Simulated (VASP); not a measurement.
Crystal: TlB.

```
Tl B
1.0
     0.00000    2.91228    2.91228
     2.91228    0.00000    2.91228
     2.91228    2.91228    0.00000
Tl B
1 1
Cartesian
  4.3684 4.3684 4.3684
  0.0000 0.0000 0.0000
```

The cell was built by a generator and needn't be a form met in nature.

| Item | Value |
| --- | --- |
| Program | VASP 6.6.1 |
| Task | relaxation of cell and atoms |
| Functional | PBE |
| Potentials or basis | VASP PAW PBE potentials, release 64 (Tl_d, B) |
| Cutoff | 600 eV |
| k mesh | 8 × 8 × 8 |
| Occupations | gaussian, width 0.05 eV |
| Spin | no spin polarisation |

At the start: pressure -6.4 GPa; volume 24.70 Å³/atom.

Q: How do energy, volume and symmetry change on relaxing?

A: Over 5 steps the energy falls by 97.6 meV/atom and the volume is 20.66 Å³/atom (-16.4 %); space group F-43m (No. 216, to 0.05 Å).

The path:
| step | energy change (eV) | largest force (eV/Å) | pressure (GPa) | volume (Å³) |
| --- | --- | --- | --- | --- |
| 1 | 0.0000 | 0.0000 | -6.44 | 49.40 |
| 2 | -0.1880 | 0.0000 | -1.64 | 42.64 |
| 3 | -0.1951 | 0.0000 | -0.16 | 41.41 |
| 4 | -0.1952 | 0.0000 | 0.08 | 41.26 |
| 5 | -0.1952 | 0.0000 | -0.07 | 41.32 |

Final structure:
```yaml
crystal:
  lattice:
    - [0.00000, 2.74401, 2.74401]
    - [2.74401, 0.00000, 2.74401]
    - [2.74401, 2.74401, 0.00000]
  atoms:
    - { symbol: Tl, position: [0.75000, 0.75000, 0.75000] }
    - { symbol: B, position: [0.00000, 0.00000, 0.00000] }
```

Caveat: the volume moved by over 15 % at a fixed basis, so the end points are rough.

Cost: the PBE cell relaxation behind this (2 atoms in its input) took 2.1 min (wall time) on one MPI rank of Intel Xeon Platinum 8175M (Skylake/Cascade Lake). Launch command: `mpirun -np 1 vasp_std > vasp.out`. The host was shared, so the time is rough.
